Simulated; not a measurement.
TaCdO$_{3}$, a known structure type with other elements, at an estimated volume

```
Ta O Cd
1.0
     5.45942   -0.11548    0.10131
    -2.82972    4.92710   -0.02272
     0.15046   -3.21956    4.65833
Ta O Cd
2 6 2
Direct
  0.00452 0.99848 0.98976
  0.49919 0.99755 0.49644
  0.81264 0.51229 0.75823
  0.24006 0.05221 0.74491
  0.70240 0.94463 0.75487
  0.74400 0.94303 0.24977
  0.20611 0.51247 0.25120
  0.30845 0.05832 0.25960
  0.25376 0.50063 0.74516
  0.74373 0.49342 0.24149
```

The numbers come from plane-wave PAW DFT: r2SCAN, no spin polarisation, 500 eV, 4×5×4 Γ-centred k points, tetrahedron occupations. Nothing was relaxed.

Q: Which element gives electrons and which takes them?

A: Bader charges in e: Ta +2.88, Cd +1.04, O -1.31. In the mean Ta gives up most and O takes most.

Q: Is it stable against the elements?

A: -2.16 eV an atom against the elements' usual phases (free molecules for gases, crystals otherwise, with no correction for O₂ or N₂), so it is bound against them; other compounds may still compete. Relaxing would lower it.

Q: What happens at the Fermi level?

A: It is a metal, with about 4.3 states/eV a cell as the mean within 0.25 eV of the Fermi level, mostly Ta d (47 %) and Cd s (37 %).

Q: Describe some of the short contacts.

A: Ta–O at 1.87 Å: least valence density 1.12 e/Å³ and ELF 0.26 there. Cd–O at 2.42 Å: least valence density 0.29 e/Å³ and ELF 0.12 there. These are pseudo-fields; inside the PAW spheres they differ from the all-electron ones.

Q: Is the cell too large or too small?

A: The pressure is 3.2 GPa (compression positive), so with the atoms held at these fractions the cell would first expand; the forces are large, so a full relaxation may end otherwise. The principal stresses -3.1, -1.7, 14.5 GPa differ, so its shape would change too.

Origin: a known structure type with other elements, at an estimated volume, so it need not be a known compound. Caveats: empty levels are not fully converged; many states at the Fermi level without spin polarisation, so a magnetic state may lie lower; the k mesh is coarse if the cell is a metal; atoms or cell far from equilibrium; forces and stress under tetrahedra may miss the slope of the energy.

Time and hardware: the run behind this (10 atoms in its input) took 2.8 min (wall time) on one thread (processor not recorded). The program was a development build.
